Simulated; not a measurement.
Band structure of LuP

```
Lu P
1.0
     0.00000    2.76247    2.76247
     2.76247    0.00000    2.76247
     2.76247    2.76247    0.00000
Lu P
1 1
Direct
  0.00000 0.00000 0.00000
  0.50000 0.50000 0.50000
```

Atom numbers follow the list: Lu1, P2.

The cell was built from the rocksalt type and relaxed in the same program, and has space group Fm-3m; it needn't be a known or the stable phase.

No spin–orbit coupling, which matters for the heavy atoms here.

Method: DFT, PBE, all-electron LAPW, scalar-relativistic.

Settings: a Γ-centred 12×12×12 k mesh, Fermi–Dirac smearing of 0.05 eV, basis error target 0.25 meV/atom, no spin polarisation.

Points in fractions of the reciprocal vectors of this cell: Γ (0, 0, 0), X (0.5, 0, 0.5), U (0.625, 0.25, 0.625), K (0.375, 0.375, 0.75), L (0.5, 0.5, 0.5), W (0.5, 0.25, 0.75). The path joins them by straight lines in the order Γ–X–U–K–Γ–L–W–X; legs that retrace an earlier one aren't tabulated. Energies are in eV from the Fermi level.

(1) Metal or insulator at this level of theory?

(2) Tabulate bands 21 to 27, counted from the lowest band of the run, along the path.

Answers

(1) No gap opens: metallic or semimetallic.

(2) 
```json
{"k (1/Å)": "0.00", "point": "Γ", "band 21": "-4.47", "band 22": "0.53", "band 23": "0.53", "band 24": "0.53", "band 25": "1.58", "band 26": "1.58", "band 27": "1.58"}
{"k (1/Å)": "0.16", "point": "", "band 21": "-4.47", "band 22": "-0.36", "band 23": "0.20", "band 24": "0.20", "band 25": "1.42", "band 26": "2.08", "band 27": "2.08"}
{"k (1/Å)": "0.32", "point": "", "band 21": "-4.48", "band 22": "-1.63", "band 23": "-0.24", "band 24": "-0.24", "band 25": "1.02", "band 26": "2.62", "band 27": "3.01"}
{"k (1/Å)": "0.49", "point": "", "band 21": "-4.48", "band 22": "-2.65", "band 23": "-0.55", "band 24": "-0.55", "band 25": "0.53", "band 26": "2.85", "band 27": "4.02"}
{"k (1/Å)": "0.65", "point": "", "band 21": "-4.49", "band 22": "-3.27", "band 23": "-0.73", "band 24": "-0.73", "band 25": "0.08", "band 26": "3.13", "band 27": "4.36"}
{"k (1/Å)": "0.81", "point": "", "band 21": "-4.49", "band 22": "-3.45", "band 23": "-0.81", "band 24": "-0.81", "band 25": "-0.28", "band 26": "3.41", "band 27": "4.28"}
{"k (1/Å)": "0.97", "point": "", "band 21": "-4.49", "band 22": "-3.31", "band 23": "-0.83", "band 24": "-0.83", "band 25": "-0.51", "band 26": "3.61", "band 27": "3.62"}
{"k (1/Å)": "1.14", "point": "X", "band 21": "-4.49", "band 22": "-3.18", "band 23": "-0.82", "band 24": "-0.82", "band 25": "-0.58", "band 26": "3.25", "band 27": "3.69"}
{"k (1/Å)": "1.19", "point": "", "band 21": "-4.49", "band 22": "-3.18", "band 23": "-1.05", "band 24": "-0.85", "band 25": "-0.38", "band 26": "3.30", "band 27": "3.73"}
{"k (1/Å)": "1.25", "point": "", "band 21": "-4.49", "band 22": "-3.16", "band 23": "-1.39", "band 24": "-0.91", "band 25": "-0.11", "band 26": "3.44", "band 27": "3.87"}
{"k (1/Å)": "1.31", "point": "", "band 21": "-4.49", "band 22": "-3.15", "band 23": "-1.75", "band 24": "-1.02", "band 25": "0.16", "band 26": "3.66", "band 27": "4.08"}
{"k (1/Å)": "1.37", "point": "", "band 21": "-4.49", "band 22": "-3.12", "band 23": "-2.11", "band 24": "-1.14", "band 25": "0.44", "band 26": "3.91", "band 27": "4.36"}
{"k (1/Å)": "1.42", "point": "", "band 21": "-4.49", "band 22": "-3.08", "band 23": "-2.47", "band 24": "-1.28", "band 25": "0.73", "band 26": "4.16", "band 27": "4.70"}
{"k (1/Å)": "1.48", "point": "", "band 21": "-4.48", "band 22": "-3.04", "band 23": "-2.82", "band 24": "-1.42", "band 25": "1.04", "band 26": "4.38", "band 27": "5.09"}
{"k (1/Å)": "1.54", "point": "U", "band 21": "-4.48", "band 22": "-3.14", "band 23": "-2.98", "band 24": "-1.55", "band 25": "1.38", "band 26": "4.53", "band 27": "4.98"}
{"k (1/Å)": "1.64", "point": "", "band 21": "-4.48", "band 22": "-3.30", "band 23": "-2.90", "band 24": "-1.70", "band 25": "1.68", "band 26": "4.44", "band 27": "4.70"}
{"k (1/Å)": "1.74", "point": "", "band 21": "-4.47", "band 22": "-3.43", "band 23": "-2.78", "band 24": "-1.92", "band 25": "2.17", "band 26": "4.01", "band 27": "4.50"}
{"k (1/Å)": "1.84", "point": "", "band 21": "-4.47", "band 22": "-3.49", "band 23": "-2.67", "band 24": "-2.10", "band 25": "2.73", "band 26": "3.43", "band 27": "4.43"}
{"k (1/Å)": "1.94", "point": "", "band 21": "-4.47", "band 22": "-3.49", "band 23": "-2.67", "band 24": "-2.10", "band 25": "2.73", "band 26": "3.43", "band 27": "4.43"}
{"k (1/Å)": "2.04", "point": "", "band 21": "-4.47", "band 22": "-3.43", "band 23": "-2.78", "band 24": "-1.92", "band 25": "2.17", "band 26": "4.01", "band 27": "4.50"}
{"k (1/Å)": "2.14", "point": "", "band 21": "-4.48", "band 22": "-3.30", "band 23": "-2.90", "band 24": "-1.70", "band 25": "1.68", "band 26": "4.44", "band 27": "4.70"}
{"k (1/Å)": "2.24", "point": "K", "band 21": "-4.48", "band 22": "-3.14", "band 23": "-2.98", "band 24": "-1.55", "band 25": "1.38", "band 26": "4.53", "band 27": "4.98"}
{"k (1/Å)": "2.41", "point": "", "band 21": "-4.47", "band 22": "-3.84", "band 23": "-2.75", "band 24": "-1.87", "band 25": "2.57", "band 26": "4.33", "band 27": "4.61"}
{"k (1/Å)": "2.58", "point": "", "band 21": "-4.48", "band 22": "-3.97", "band 23": "-2.39", "band 24": "-1.99", "band 25": "3.63", "band 26": "3.88", "band 27": "4.27"}
{"k (1/Å)": "2.75", "point": "", "band 21": "-4.48", "band 22": "-3.54", "band 23": "-1.91", "band 24": "-1.86", "band 25": "2.95", "band 26": "3.64", "band 27": "3.77"}
{"k (1/Å)": "2.92", "point": "", "band 21": "-4.47", "band 22": "-2.70", "band 23": "-1.46", "band 24": "-1.30", "band 25": "2.38", "band 26": "3.03", "band 27": "3.27"}
{"k (1/Å)": "3.10", "point": "", "band 21": "-4.47", "band 22": "-1.56", "band 23": "-0.82", "band 24": "-0.60", "band 25": "1.94", "band 26": "2.45", "band 27": "2.58"}
{"k (1/Å)": "3.27", "point": "", "band 21": "-4.47", "band 22": "-0.31", "band 23": "-0.02", "band 24": "0.12", "band 25": "1.67", "band 26": "1.91", "band 27": "1.97"}
{"k (1/Å)": "3.44", "point": "Γ", "band 21": "-4.47", "band 22": "0.53", "band 23": "0.53", "band 24": "0.53", "band 25": "1.58", "band 26": "1.58", "band 27": "1.58"}
{"k (1/Å)": "3.58", "point": "", "band 21": "-4.47", "band 22": "-0.07", "band 23": "0.17", "band 24": "0.17", "band 25": "1.73", "band 26": "1.73", "band 27": "1.84"}
{"k (1/Å)": "3.72", "point": "", "band 21": "-4.47", "band 22": "-1.11", "band 23": "-0.45", "band 24": "-0.45", "band 25": "2.03", "band 26": "2.03", "band 27": "2.08"}
{"k (1/Å)": "3.86", "point": "", "band 21": "-4.47", "band 22": "-2.18", "band 23": "-1.03", "band 24": "-1.03", "band 25": "2.27", "band 26": "2.47", "band 27": "2.47"}
{"k (1/Å)": "4.00", "point": "", "band 21": "-4.47", "band 22": "-3.17", "band 23": "-1.51", "band 24": "-1.51", "band 25": "2.54", "band 26": "3.04", "band 27": "3.04"}
{"k (1/Å)": "4.15", "point": "", "band 21": "-4.47", "band 22": "-3.98", "band 23": "-1.87", "band 24": "-1.87", "band 25": "2.95", "band 26": "3.72", "band 27": "3.72"}
{"k (1/Å)": "4.29", "point": "", "band 21": "-4.47", "band 22": "-4.39", "band 23": "-2.10", "band 24": "-2.10", "band 25": "3.52", "band 26": "4.38", "band 27": "4.38"}
{"k (1/Å)": "4.43", "point": "L", "band 21": "-4.47", "band 22": "-4.46", "band 23": "-2.17", "band 24": "-2.17", "band 25": "4.00", "band 26": "4.72", "band 27": "4.72"}
{"k (1/Å)": "4.54", "point": "", "band 21": "-4.47", "band 22": "-4.46", "band 23": "-2.20", "band 24": "-2.15", "band 25": "3.86", "band 26": "4.55", "band 27": "4.76"}
{"k (1/Å)": "4.66", "point": "", "band 21": "-4.48", "band 22": "-4.46", "band 23": "-2.29", "band 24": "-2.09", "band 25": "3.65", "band 26": "4.08", "band 27": "4.84"}
{"k (1/Å)": "4.77", "point": "", "band 21": "-4.47", "band 22": "-4.38", "band 23": "-2.41", "band 24": "-2.02", "band 25": "3.46", "band 26": "3.55", "band 27": "4.94"}
{"k (1/Å)": "4.89", "point": "", "band 21": "-4.47", "band 22": "-4.06", "band 23": "-2.53", "band 24": "-2.00", "band 25": "3.14", "band 26": "3.33", "band 27": "4.95"}
{"k (1/Å)": "5.00", "point": "", "band 21": "-4.47", "band 22": "-3.62", "band 23": "-2.63", "band 24": "-2.09", "band 25": "2.93", "band 26": "3.25", "band 27": "4.57"}
{"k (1/Å)": "5.12", "point": "", "band 21": "-4.47", "band 22": "-3.15", "band 23": "-2.70", "band 24": "-2.32", "band 25": "2.99", "band 26": "3.20", "band 27": "3.97"}
{"k (1/Å)": "5.23", "point": "W", "band 21": "-4.47", "band 22": "-2.72", "band 23": "-2.72", "band 24": "-2.67", "band 25": "3.19", "band 26": "3.19", "band 27": "3.57"}
{"k (1/Å)": "5.31", "point": "", "band 21": "-4.47", "band 22": "-2.86", "band 23": "-2.60", "band 24": "-2.55", "band 25": "2.57", "band 26": "3.56", "band 27": "3.80"}
{"k (1/Å)": "5.39", "point": "", "band 21": "-4.48", "band 22": "-2.97", "band 23": "-2.39", "band 24": "-2.34", "band 25": "1.95", "band 26": "3.54", "band 27": "4.37"}
{"k (1/Å)": "5.47", "point": "", "band 21": "-4.48", "band 22": "-3.05", "band 23": "-2.10", "band 24": "-2.08", "band 25": "1.35", "band 26": "3.52", "band 27": "4.86"}
{"k (1/Å)": "5.56", "point": "", "band 21": "-4.49", "band 22": "-3.11", "band 23": "-1.81", "band 24": "-1.69", "band 25": "0.78", "band 26": "3.48", "band 27": "4.75"}
{"k (1/Å)": "5.64", "point": "", "band 21": "-4.49", "band 22": "-3.15", "band 23": "-1.49", "band 24": "-1.28", "band 25": "0.25", "band 26": "3.43", "band 27": "4.18"}
{"k (1/Å)": "5.72", "point": "", "band 21": "-4.49", "band 22": "-3.17", "band 23": "-1.13", "band 24": "-0.96", "band 25": "-0.23", "band 26": "3.33", "band 27": "3.79"}
{"k (1/Å)": "5.80", "point": "X", "band 21": "-4.49", "band 22": "-3.18", "band 23": "-0.82", "band 24": "-0.82", "band 25": "-0.58", "band 26": "3.25", "band 27": "3.69"}
```

The run behind this (2 atoms in its input) needed 17 s of wall time on one thread of AMD EPYC 9R14 (Zen 4). Launch command: `dft run input.yaml --threads 1 --pin off --max-ram 2048MiB --backend cpu --events-out ev --progress --plain --runs-dir out`. The host was shared with other jobs. The program was a development build.
